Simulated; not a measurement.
Two states of VO

```
V O
1.0
     4.43257    2.21629    2.21629
     2.21629    4.43257    2.21629
     2.21629    2.21629    4.43257
V O
2 2
Direct
  0.00000 0.00000 0.00000
  0.50000 0.50000 0.50000
  0.25000 0.25000 0.25000
  0.75000 0.75000 0.75000
```

The numbers come from plane-wave PAW DFT: PBE, with U_eff = 2.39 eV on V d (all-electron-ortho-atomic projectors), 420 eV, 7×7×7 Γ-centred k points, gaussian occupations (width 0.045 eV). Nothing was relaxed.

State A: V1 down, V2 up (collinear spin). State B: V1 up, V2 up (collinear spin).

Task: Which state is lower, and how do they differ?

Result: State A is lower by 111.0 meV an atom at zero smearing.

```csv
state,free energy (meV/atom),largest moment in a small sphere (μB),net moment (μB/cell),gap on mesh (eV),pressure (GPa),largest force (eV/Å)
A,0.0,2.27,0.00,1.57,-4.4,0.00
B,111.0,2.32,6.00,0.77,0.7,0.00
```

Origin: a known structure type with other elements, at an estimated volume, so it need not be a known compound. Caveats: an odd or shifted mesh can miss the band edges, so this level's true gap may be smaller.

Run times: of two timed runs behind this (inputs of 4 atoms), the shorter needed 26 s of wall time and the longer 1.7 min, on one thread (processor not recorded). The program was a development build.
